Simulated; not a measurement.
# A strain series on ZnBr2 (3R-MoS2 type): isotropic on every length

ZnBr2, 3R-MoS2 type, relaxed with r2SCAN+rVV10, then strained (isotropic on every length; changes of length per length, axes as in the cell below) with the atoms relaxed again within the symmetry that is left. It is trigonal, R3m (No. 160); conventional cell a = 3.628 Å, c = 19.642 Å, 24.88 Å³ an atom. Zn is surrounded by 6 Br at 2.66 Å; Br is surrounded by 3 Zn at 2.66 Å. No spin polarisation. The prototype was imposed, so other structures may be more stable.

```xyz
3
Lattice="1.8140 1.0473 6.5474 -1.8140 1.0473 6.5474 0.0000 -2.0947 6.5474" Properties=species:S:1:pos:R:3 pbc="T T T"
Zn    0.0000    0.0000    0.0001
Br    0.0000    0.0000    8.1798
Br    0.0000    0.0000    4.9150
```

Gaps are the least over each mesh (PBE 8×8×8, r2SCAN 8×8×8 when unstrained) and the special points, which keep their unstrained names.

```tsv
strain (%)	gap, PBE (eV)	gap, r2SCAN (eV)	edges, r2SCAN
-3.61	2.391	2.873	T → (-0.143, -0.143, 0.385)
-2.0	2.372	2.984	T → Γ
0.0	2.307	2.898	T → Γ
```

Problem. Estimate the row for a strain of -1.5 %.

Solution.
```tsv
strain (%)	gap, PBE (eV)	gap, r2SCAN (eV)	edges, r2SCAN
-1.5	2.356	2.963	T → Γ
```

The runs are scalar-relativistic, without spin-orbit coupling.

Where an edge lies off the special points, it is a point of the mesh or the k point where a search put PBE's edge or least direct gap, reused for the other functionals, whose own edges may lie a little apart.

Coordinates of k points refer to the reciprocal vectors of the primitive cell of the runs.

Wall time of the runs with 3 atoms in the input: PBE single point (4 runs), 4 to 8.7 s each; r2SCAN single point (4 runs), 9.3 to 16 s each. They ran on 2 to 4 threads of Arm Neoverse N1 (where recorded). The times give a sense of scale, and aren't a controlled comparison. Some hosts were shared with other jobs. The program was a development build.
